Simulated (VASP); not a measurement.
Write the native input for VASP 6.6.1 that does the following.

```
Task                   : single point
Functional             : PBE
Potentials or basis    : VASP PAW PBE potentials, release 64 (Mo_sv, Te)
Cutoff                 : 520 eV
k mesh                 : 6 × 6 × 1
Occupations            : fermi-dirac, width 0.02 eV
Spin                   : no spin polarisation
Dipole correction      : yes
Further INCAR settings : ALGO = Fast; EDIFF = 1e-06; NBANDS = 20
```

The structure of Te2Mo lies in POSCAR:

```
Te2Mo
1.0
    3.5304964519      0.0000000000      0.0000000000
   -1.7652482259      3.0574996153      0.0000000000
    0.0000000000      0.0000000000     30.9977795776
Mo Te
1 2
Direct
    0.0000000000      0.0000000000      0.2903433769
    0.3333333333      0.6666666667      0.3493060012
    0.6666666667      0.3333333333      0.2313807527
```

The cell was built by a generator and needn't be a form met in nature.

The input as run:

INCAR

```
SYSTEM = Te2Mo
PREC = Accurate ; ENCUT = 520
EDIFF = 1E-6 ; ISMEAR = -1
SIGMA = 0.02 ; LREAL = .False.
LASPH = .True. ; NELM = 100
ALGO = Fast ; ISIF = 2
LWAVE = .False. ; LCHARG = .False.
LDIPOL = .True. ; IDIPOL = 3
DIPOL = 0.5 0.5 0.290 ; GGA = PE
NBANDS = 20
```

KPOINTS

```
Automatic mesh
0
Gamma
  6 6 1
  0 0 0
```

Potentials or basis: VASP PAW PBE potentials, release 64 (Mo_sv, Te).

The run is started by

```sh
$ cat potpaw_PBE.64/Mo_sv/POTCAR potpaw_PBE.64/Te/POTCAR > POTCAR
$ mpirun -np 1 vasp_std > vasp.out
```

It gave:

The largest force is 0.321 eV/Å. The band gap on the k mesh is none (metal or under the smearing width).

Wall time 61 s on 1 thread of Intel(R) Xeon(R) 6975P-C (Granite Rapids), with other jobs on the host, peak memory 0.43 GiB.
